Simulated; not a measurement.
Theory: DFT PBE, scalar-relativistic, plane waves, PAW. Settings: cutoff 420 eV, Γ-centred meshes spaced at most about 0.3 Å⁻¹, and about 0.25 Å⁻¹ or finer for metals (2π included), Gaussian smearing. No spin polarisation.

All energies are static (0 K, no zero-point motion).

Question: Order these relaxed structures of Zn2GaO2 by energy, lowest first, with the energy over the lowest of them.
A.

```
Zn Ga O
1.0
     5.95557    0.00000    0.00000
    -2.97778    5.15767    0.00000
     0.00000    0.00000    3.49512
Zn Ga O
2 1 2
Direct
  0.33333 0.66667 0.50000
  0.66667 0.33333 0.50000
  0.00000 0.00000 0.50000
  0.33333 0.66667 0.00000
  0.66667 0.33333 0.00000
```

B.

```
Zn Ga O
1.0
     5.43721    0.00000    0.00000
    -2.71860    4.70876    0.00000
     0.00000    0.00000    3.53668
Zn Ga O
2 1 2
Cartesian
  0.0000 3.1392 0.0000
  2.7186 1.5696 0.0000
  0.0000 0.0000 1.7683
  0.0000 3.1392 1.7683
  2.7186 1.5696 1.7683
```

C.

```
Zn Ga O
1.0
    -1.93634    1.93634    4.52254
     1.93634   -1.93634    4.52254
     1.93634    1.93634   -4.52254
Zn Ga O
2 1 2
Direct
  0.33298 0.33298 0.00000
  0.66702 0.66702 0.00000
  0.00000 0.00000 0.00000
  0.75000 0.25000 0.50000
  0.25000 0.75000 0.50000
```

Answer: C (0 meV/atom), B (197 meV/atom), A (314 meV/atom). Forms: C I4/mmm; B P6/mmm; A P6/mmm. Counting O atoms around Ga and Zn (those within 1.25 times the shortest such distance or 1.15 times the sum of covalent radii, 1.27 where that leaves under three; the shortest distance is added where it exceeds 1.18 times the sum of covalent radii): C has Zn 4, Ga 8 from 3.0 Å; B has Zn 2, Ga 6 from 3.1 Å; A has Zn 2, Ga 12 from 3.9 Å. All come from invented guesses. The lowest form computed isn't among them: it has space group P-3m1 (No. 164), 15.7 Å³/atom and lies 245 meV/atom below the best shown.

No dispersion correction is applied, so the spacing and binding between layers, chains or molecules are poorly described (P6/mmm at 18.1 Å³/atom, P6/mmm at 21.5 Å³/atom), and this can change margins and order among such cells. In I4/mmm, P6/mmm at 18.1 Å³/atom, P6/mmm at 21.5 Å³/atom an odd number of electrons in the primitive cell allows no gap without spin; a larger cell or a magnetic state could open one. Cells relaxed within their symmetry can be saddle points. Some structure types and database cells were kept out of the candidates from the start, so a known form may be missing.
